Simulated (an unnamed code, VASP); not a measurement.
# Ga31P32H (V_Ga-H1) in two plane-wave programs, part 2 of 3

Wanted: the spread between two codes on one cell, functional and k mesh. Of the first pair: The structure shown is the start of the unnamed-code relaxation below; VASP solves that cell, so the two are compared at the walk's first step.

VASP 6.6.1 and the unnamed code.

So far. Step 3 (VASP: single point, PBE, start cell, pair 1): The run ends at a pressure of 0.06 GPa, with forces up to 1.1 eV/Å.

### Step 4. Differences

Known differences besides the potentials themselves: the cutoff is 420 eV in the unnamed code and 400 eV in VASP (PREC = Accurate, projectors in real space). Total energies have different zeros and are not compared.

Forces on 9 of the 64 atoms, those with the largest forces and the largest differences (eV/Å; atoms numbered as in POSCAR):

| atom | unnamed code x, y, z | VASP x, y, z |
| --- | --- | --- |
| Ga8 | 0.536, 0.921, -0.297 | 0.532, 0.918, -0.291 |
| Ga18 | 0.843, -0.624, 0.367 | 0.840, -0.623, 0.366 |
| Ga25 | -0.435, 0.395, 0.695 | -0.433, 0.392, 0.691 |
| Ga27 | 0.092, 0.043, 0.280 | 0.088, 0.044, 0.271 |
| P32 | -0.533, -0.133, 0.741 | -0.530, -0.132, 0.736 |
| P35 | -0.554, 0.691, -0.462 | -0.545, 0.696, -0.469 |
| P41 | -0.938, 0.169, 0.019 | -0.932, 0.169, 0.018 |
| P47 | -0.261, 0.801, -0.351 | -0.259, 0.799, -0.351 |
| H64 | -0.328, -0.503, 0.539 | -0.335, -0.511, 0.547 |

The forces differ by 3.0 meV/Å r.m.s., which is 0.8 % of the r.m.s. force of 0.363 eV/Å (both taken over all components).

### Step 5. The unnamed code: relaxation, PBE

The two programs are compared at the cell with which this relaxation starts, whose forces are those of its first step.

The structure compared here is the start of the unnamed-code relaxation; VASP solves that cell, so the two are compared at the walk's first step.

File input.yaml:

```yaml
crystal:
  lattice:
    - [11.01196805, 0.0, 0.0]
    - [0.0, 0.0, -11.01196805]
    - [0.0, 11.01196805, 0.0]
  atoms:
    - { symbol: Ga, position: [0.0, 0.0, 0.0] }
    - { symbol: Ga, position: [0.0, 0.25, 0.25] }
    - { symbol: Ga, position: [0.25, 0.0, 0.25] }
    - { symbol: Ga, position: [0.25, 0.25, 0.0] }
    - { symbol: P, position: [0.125, 0.125, 0.375] }
    - { symbol: P, position: [0.125, 0.375, 0.125] }
    - { symbol: P, position: [0.375, 0.125, 0.125] }
    - { symbol: P, position: [0.375, 0.375, 0.375] }
    - { symbol: Ga, position: [0.0, 0.0, 0.5] }
    - { symbol: Ga, position: [0.0, 0.25, 0.75] }
    - { symbol: Ga, position: [0.25, 0.0, 0.75] }
    - { symbol: Ga, position: [0.25, 0.25, 0.5] }
    - { symbol: P, position: [0.125, 0.125, 0.875] }
    - { symbol: P, position: [0.125, 0.375, 0.625] }
    - { symbol: P, position: [0.375, 0.125, 0.625] }
    - { symbol: P, position: [0.375, 0.375, 0.875] }
    - { symbol: Ga, position: [0.0, 0.5, 0.0] }
    - { symbol: Ga, position: [0.0, 0.75, 0.25] }
    - { symbol: Ga, position: [0.25, 0.5, 0.25] }
    - { symbol: Ga, position: [0.25, 0.75, 0.0] }
    - { symbol: P, position: [0.125, 0.625, 0.375] }
    - { symbol: P, position: [0.125, 0.875, 0.125] }
    - { symbol: P, position: [0.375, 0.625, 0.125] }
    - { symbol: P, position: [0.375, 0.875, 0.375] }
    - { symbol: Ga, position: [0.0, 0.5, 0.5] }
    - { symbol: Ga, position: [0.0, 0.75, 0.75] }
    - { symbol: Ga, position: [0.25, 0.5, 0.75] }
    - { symbol: Ga, position: [0.25, 0.75, 0.5] }
    - { symbol: P, position: [0.125, 0.625, 0.875] }
    - { symbol: P, position: [0.125, 0.875, 0.625] }
    - { symbol: P, position: [0.375, 0.625, 0.625] }
    - { symbol: P, position: [0.375, 0.875, 0.875] }
    - { symbol: Ga, position: [0.5, 0.0, 0.0] }
    - { symbol: Ga, position: [0.5, 0.25, 0.25] }
    - { symbol: Ga, position: [0.75, 0.0, 0.25] }
    - { symbol: Ga, position: [0.75, 0.25, 0.0] }
    - { symbol: P, position: [0.625, 0.125, 0.375] }
    - { symbol: P, position: [0.625, 0.375, 0.125] }
    - { symbol: P, position: [0.875, 0.125, 0.125] }
    - { symbol: P, position: [0.875, 0.375, 0.375] }
    - { symbol: Ga, position: [0.5, 0.0, 0.5] }
    - { symbol: Ga, position: [0.5, 0.25, 0.75] }
    - { symbol: Ga, position: [0.75, 0.0, 0.75] }
    - { symbol: Ga, position: [0.75, 0.25, 0.5] }
    - { symbol: P, position: [0.625, 0.125, 0.875] }
    - { symbol: P, position: [0.625, 0.375, 0.625] }
    - { symbol: P, position: [0.875, 0.125, 0.625] }
    - { symbol: P, position: [0.875, 0.375, 0.875] }
    - { symbol: Ga, position: [0.5, 0.5, 0.0] }
    - { symbol: Ga, position: [0.5, 0.75, 0.25] }
    - { symbol: Ga, position: [0.75, 0.5, 0.25] }
    - { symbol: Ga, position: [0.75, 0.75, 0.0] }
    - { symbol: P, position: [0.625, 0.625, 0.375] }
    - { symbol: P, position: [0.625, 0.875, 0.125] }
    - { symbol: P, position: [0.875, 0.625, 0.125] }
    - { symbol: P, position: [0.875, 0.875, 0.375] }
    - { symbol: Ga, position: [0.5, 0.75, 0.75] }
    - { symbol: Ga, position: [0.75, 0.5, 0.75] }
    - { symbol: Ga, position: [0.75, 0.75, 0.5] }
    - { symbol: P, position: [0.625, 0.625, 0.875] }
    - { symbol: P, position: [0.625, 0.875, 0.625] }
    - { symbol: P, position: [0.875, 0.625, 0.625] }
    - { symbol: P, position: [0.875, 0.875, 0.875] }
    - { symbol: H, position: [0.450904, 0.450904, 0.450904] }
  host:
    repeats: [2, 2, 2]
    atoms:
      - { symbol: Ga, position: [0.0, 0.0, 0.0] }
      - { symbol: Ga, position: [0.0, 0.5, 0.5] }
      # ... 6 more atoms of the perfect host
total_charge: -2
basis:
  ecutwfc: 420
  xc_grid: 2
hamiltonian:
  xc: pbe
kpoints:
  mp_grid: { grid: [1, 1, 1] }
scf:
  occupations: { method: fermi_dirac, width: 0.01 }
  max_iter: 80
output:
  forces: true
  charged_corrections:
    epsilon: 10.63
    static_epsilon: 12.86
    defect_position: [0.5, 0.5, 0.5]
relax:
  f_tol: 0.01
  max_steps: 80
  random_displacement: { amplitude: 0.05, seed: 4443 }
checkpoint:
  write: "../qm2.relax_smeared.run"
  compress: false
  write_wavefunctions: true
  write_every: 100000
```

Started as:

```bash
$ dft run input.yaml --threads 4 --pin off --max-ram 7536MiB --backend cpu --events-out ev --progress --plain --runs-dir out
```

Numbers of over 12 decimals in the logs are rounded to 6 here.

Log:

```text
[...]
Crystal: 64 atoms, lattice volume = 1335.349 Å³
Basis set: ecut = 420 eV, 26001 PW (Γ), exchange–correlation on 150×150×150 points (8 copies of the dense FFT grid, shifted against one another)
Bands: 347, of which v1, the nominal top of the filled ones, is band 283 counted from 1 (282 counted from 0)
Symmetry: 1 space group operations
k-points: 1
[...]
SCF iter   1: F=—  HF=-141476.830220 eV  |F-HF|=—  |Δ(HF+E_count)|=         —  Δρ=1.23e-2  dr2=2.40e0  ethr=1.77e-3  ⟨swp⟩=8.0  Hψ=1425  notcnv=0  defer=6
[...]
- { symbol: P, position: [0.376218, 0.375684, 0.873419] }
[...]
- { symbol: Ga, position: [0.749612, 0.749009, -0.000623778] }
[...]
- { symbol: Ga, position: [0.494259, 0.744346, 0.744535] }
    - { symbol: Ga, position: [0.744953, 0.493672, 0.744543] }
    - { symbol: Ga, position: [0.744906, 0.744265, 0.493877] }
    - { symbol: P, position: [0.625127, 0.624532, 0.873183] }
    - { symbol: P, position: [0.625090, 0.872975, 0.624706] }
    - { symbol: P, position: [0.873606, 0.624499, 0.624706] }
    - { symbol: P, position: [0.875348, 0.874755, 0.874969] }
    - { symbol: H, position: [0.440302, 0.439518, 0.440065] }
```

Elapsed: 65 s, on 4 threads of Arm Neoverse V1, shared host; peak memory 1.6 GiB.

### Step 6. VASP: single point, PBE, start cell, pair 2

The same cell, functional, mesh and smearing now go to VASP, with its own data sets.

File INCAR:

```
SYSTEM = Ga31P32H
PREC = Accurate
ENCUT = 400
EDIFF = 1E-06
NELM = 120
ISMEAR = -1
SIGMA = 0.01
LREAL = Auto
ALGO = Normal
GGA = PE
NELECT = 566
NBANDS = 328
LORBIT = 11
LWAVE = .FALSE.
LCHARG = .FALSE.
ISIF = 2
LASPH = .TRUE.
GGA_COMPAT = .FALSE.
EFERMI = MIDGAP
NCORE = 2
```

File POSCAR:

```
Ga31P32H
1.0
   11.0119680541      0.0000000000      0.0000000000
    0.0000000000      0.0000000000    -11.0119680541
    0.0000000000     11.0119680541      0.0000000000
Ga P H
31 32 1
Direct
    0.0028275600      0.9964497718      0.9998708678
    0.9959481357      0.2493732262      0.2519507854
    0.2500555747      0.9956403797      0.2487324688
    0.2499284403      0.2541541154      0.9981685381
    0.9975651037      0.0026136109      0.5028029479
    0.9980916218      0.2531185149      0.7526925214
    0.2517535454      0.9958594141      0.7506297657
    0.2505355070      0.2455505670      0.5007295674
    0.0003255549      0.4986955077      0.0043369178
    0.9995708306      0.7542283050      0.2484019193
    0.2484879167      0.5025515850      0.2465620120
    0.2458916505      0.7510069916      0.0016503862
    0.9986103301      0.4961329322      0.4980685535
    0.0042357551      0.7512432800      0.7489374251
    0.2480778174      0.5028227446      0.7470077973
    0.2508911201      0.7539442504      0.5020652959
    0.4976336630      0.0029661365      0.9975061678
    0.5022896882      0.2535595805      0.2483558785
    0.7471570894      0.0011047072      0.2533636119
    0.7458045610      0.2483441640      0.9994781133
    0.5027433764      0.9972649757      0.4976314836
    0.5024484246      0.2522866018      0.7530648436
    0.7541245088      0.0004945528      0.7481668998
    0.7541887117      0.2512816044      0.4988047525
    0.4981661746      0.4984698442      0.9961383833
    0.5042678087      0.7514941888      0.2495886282
    0.7468850218      0.4970683690      0.2515227965
    0.7483280881      0.7541059835      0.9990191581
    0.5007189426      0.7480825371      0.7459474964
    0.7536643731      0.5016365806      0.7521236857
    0.7495971619      0.7462903960      0.4974129940
    0.1289852089      0.1250599342      0.3771750862
    0.1281272333      0.3725567473      0.1227937634
    0.3730578385      0.1212706933      0.1267135895
    0.3715482083      0.3773466268      0.3767874171
    0.1207855847      0.1234454181      0.8743378071
    0.1279358052      0.3753361778      0.6215526567
    0.3732510828      0.1291699170      0.6254111859
    0.3725715494      0.3738304524      0.8713461529
    0.1237266575      0.6251082428      0.3706430113
    0.1226144131      0.8711391963      0.1248599699
    0.3765960798      0.6260832729      0.1208895625
    0.3781426698      0.8725574714      0.3728151026
    0.1264732147      0.6224319728      0.8715574685
    0.1262165848      0.8765916276      0.6290746546
    0.3724806483      0.6221893277      0.6275237965
    0.3783153002      0.8721646260      0.8737409110
    0.6292388396      0.1246251345      0.3765836388
    0.6271929746      0.3710789007      0.1256571934
    0.8745514837      0.1287855171      0.1274666793
    0.8781354934      0.3721547302      0.3766400320
    0.6217102126      0.1274473367      0.8730494815
    0.6275245230      0.3721083261      0.6274251765
    0.8705481121      0.1249588623      0.6241082399
    0.8765101708      0.3713444300      0.8727700582
    0.6210919761      0.6234395129      0.3767054154
    0.6250829975      0.8736375689      0.1293304696
    0.8751850671      0.6230822652      0.1291115260
    0.8746469253      0.8718333501      0.3782347515
    0.6282837878      0.6247956738      0.8718709456
    0.6263307309      0.8727565275      0.6212834950
    0.8752242971      0.6204817310      0.6253893006
    0.8765801855      0.8790169888      0.8764081908
    0.4518146961      0.4471971745      0.4484449987
```

File KPOINTS:

```
Automatic mesh
0
Gamma
1 1 1
0 0 0
```

Potentials, in the order of the species: Ga_d, P and H (PBE family, release 64).

Started as:

```bash
$ mpirun -np 8 vasp_gam
```

Log:

```text
[... set-up lines as in an earlier step ...]
 entering main loop
       N       E                     dE             d eps       ncg     rms          rms(c)
DAV:   1     0.933293945710E+04    0.93329E+04   -0.19880E+05   688   0.253E+03
DAV:   2     0.220786137471E+04   -0.71251E+04   -0.69081E+04   656   0.720E+02
DAV:   3     0.301711782252E+02   -0.21777E+04   -0.20550E+04   832   0.250E+02
DAV:   4    -0.264722865596E+03   -0.29489E+03   -0.28599E+03   800   0.889E+01
DAV:   5    -0.284356502862E+03   -0.19634E+02   -0.19512E+02   960   0.251E+01BRMIX: very serious problems
 the old and the new charge density differ
 old charge density:   564.00000 new  566.00000
    0.250E+01
DAV:   6    -0.275057884009E+03    0.92986E+01   -0.23588E+01   920   0.192E+01    0.150E+01
DAV:   7    -0.274418512429E+03    0.63937E+00   -0.14506E+01   744   0.902E+00    0.510E+00
DAV:   8    -0.274341018033E+03    0.77494E-01   -0.28932E+00   752   0.155E+01    0.189E+00
DAV:   9    -0.274416521701E+03   -0.75504E-01   -0.79719E-01   784   0.426E+00    0.830E-01
[...]
DAV:  17    -0.274423338710E+03   -0.12831E-04   -0.15550E-04   984   0.508E-02    0.635E-03
DAV:  18    -0.274423340580E+03   -0.18702E-05   -0.22554E-05   752   0.171E-02    0.518E-03
DAV:  19    -0.274423340214E+03    0.36681E-06   -0.20214E-06   432   0.108E-02
   1 F= -.27442334E+03 E0= -.27442334E+03  d E =-.233126E-16
```

Parts of OUTCAR (step 6):

```text
  Total       21.0226583     21.3575813     20.9821976     -4.6050798      1.3944643      1.9317346
  in kB       25.2233860     25.6252329     25.1748404     -5.5252625      1.6731049      2.3177320
  external PRESSURE =      25.3411531 kB  Pullay stress =       0.0000000 kB

 POSITION                                       TOTAL-FORCE (eV/Angst)
 -----------------------------------------------------------------------------------
      0.03114     11.01055    -10.97287        -0.334470      0.289650     -0.651593
     10.96735      2.77447     -2.74609         0.810549     -0.056443     -0.017173
      2.75360      2.73903    -10.96396         0.029980      0.327654     -0.110255
      2.75220     10.99180     -2.79874         0.106339     -0.074561      0.778616
     10.98516      5.53685     -0.02878         0.214797      0.060108      0.286061
     10.99095      8.28863     -2.78733         0.268488     -0.794760      0.444513
      2.77230      8.26591    -10.96637         0.132275      0.097265     -0.494622
      2.75889      5.51402     -2.70399         0.099633      0.072131     -0.554960
      0.00359      0.04776     -5.49162        -0.075818     -0.488675     -0.188228
     11.00724      2.73539     -8.30554        -0.391405      0.427950      0.692862
      2.73634      2.71513     -5.53408         0.266527      0.062488     -0.067832
      2.70775      0.01817     -8.27006         0.505962     -0.649621      0.432191
     10.99667      5.48471     -5.46340         0.349606      0.127857     -0.435346
      0.04664      8.24727     -8.27267        -0.401976      0.054001      0.397224
[...]
-----------------------------------------------------------------------------------
    total drift:                               -0.000534      0.004966     -0.005108

  FREE ENERGIE OF THE ION-ELECTRON SYSTEM (eV)
  ---------------------------------------------------
  free  energy   TOTEN  =      -274.4233402136 eV

  energy  without entropy=     -274.4233402136  energy(sigma->0) =     -274.42334021

[... 2 parts as in an earlier step ...]
```

The cell is charged against a uniform background.

The run ends at a pressure of 2.53 GPa, with forces up to 1.3 eV/Å.

### Step 7. Differences

Forces on 10 of the 64 atoms, those with the largest forces and the largest differences (eV/Å; atoms numbered as in POSCAR):

| atom | unnamed code x, y, z | VASP x, y, z |
| --- | --- | --- |
| Ga15 | 0.443, -0.220, -0.203 | 0.446, -0.224, -0.215 |
| Ga16 | 0.265, 0.459, 0.866 | 0.267, 0.467, 0.868 |
| Ga24 | -0.799, 0.895, -0.261 | -0.800, 0.901, -0.263 |
| Ga27 | -0.095, 0.561, -0.846 | -0.100, 0.563, -0.853 |
| Ga30 | -0.535, -0.561, 1.041 | -0.537, -0.564, 1.043 |
| P35 | -0.059, -0.750, 0.629 | -0.050, -0.742, 0.622 |
| P44 | -0.603, 0.835, -0.145 | -0.602, 0.834, -0.145 |
| P55 | -0.198, 1.036, -0.673 | -0.193, 1.033, -0.671 |
| P57 | -0.050, -0.859, -0.800 | -0.052, -0.856, -0.798 |
| H64 | 0.035, 0.133, -0.141 | 0.025, 0.125, -0.133 |

The forces differ by 3.4 meV/Å r.m.s., which is 0.8 % of the r.m.s. force of 0.427 eV/Å (both taken over all components). The cell carries a charge of -2 e against a uniform background, so its pressure also hangs on how the neutralising background is counted, and in a defect's cell a gap may be the spacing between its levels.

### Step 8. The unnamed code: single point, PBE, pair 3

A single point takes one fixed geometry, so differences don't come from the geometry; what else differs is listed under the comparison.

The cell is taken from a series of runs on this material, whose earlier steps may have relaxed, scaled, displaced or heated it; both programs get it as it stands.

input.yaml, the sections that differ from step 5:

```yaml
crystal:
  checkpoint: "../qm2.relax_smeared.run"
  host: checkpoint
kpoints:
  mp_grid: { grid: [2, 2, 2], shift: [0.5, 0.5, 0.5] }
output:
  forces: true
  eigenvalues: true
  charged_corrections: { defect_position: [0.5, 0.5, 0.5] }
checkpoint:
  read: "../qm2.relax_smeared.run"
  write: "../qm2.point_neutral.run"
  compress: false
  write_wavefunctions: false
  write_every: 100000
# basis, hamiltonian, scf: as in step 5
# total_charge: removed
# relax: removed
```

Started as:

```bash
$ dft run input.yaml --threads 4 --pin off --max-ram 7536MiB --backend cpu --events-out ev --progress --plain --runs-dir out
```

Log:

```text
checkpoint.read: the saved state was converged at a total charge of -2 e, and this run's is 0 e: a saved density that it takes is scaled to its electron count
crystal.checkpoint: the structure is that of <dir>, a `relax` run, at its step 5: its result, under pbe at a charge of -2 e; 64 atoms read, 0 with a starting moment; this deck's charge is 0 e; crystal.structure_sha256 for this input is
[...]
Crystal: 64 atoms, lattice volume = 1335.349 Å³
[...]
SCF iter   6: F=—  HF=-141495.311466 eV  |F-HF|=—  |Δ(HF+E_count)|=   3.18e-2  Δρ=2.15e-3  dr2=2.11e-1  ethr=7.44e-5  ⟨swp⟩=3.0  Hψ=1752  notcnv=0  defer=156
[...]
SCF iter  13: F=—  HF=-141495.273800 eV  |F-HF|=—  |Δ(HF+E_count)|=   1.00e-3  Δρ=2.40e-5  dr2=2.37e-5  ethr=1.69e-8  ⟨swp⟩=2.0  Hψ=2317  notcnv=0  defer=156
[...]
k-point 2: bands = [... 278 lower, 5.8729, 5.9734, 6.1099, 6.3112, 6.4801, 8.2733, 8.4663, 8.4979, ... 40 higher]
  k-point 3: bands = [... 278 lower, 5.8729, 5.9736, 6.1098, 6.3112, 6.4800, 8.2732, 8.4663, 8.4979, ... 40 higher]
```

Wall time 4.1 min (4 threads of Arm Neoverse V1, shared host); peak memory 4.6 GiB.

(Part 2 of 3 ends here.)

[Lines on the potential files, build, host, timing and source positions are cut from VASP's logs without a mark.]

[Logs are printed without paths, hosts, clocks, repeated set-up lines and the standing remarks that a program may print on its own settings, such as how far it seeks lower states.]

[Hosts, paths, dates, database ids (printed as entryN), source tags and the programs' standing remarks are cut or masked in the printed files.]

[VASP runs that did not converge can be left out without a line of their own.]
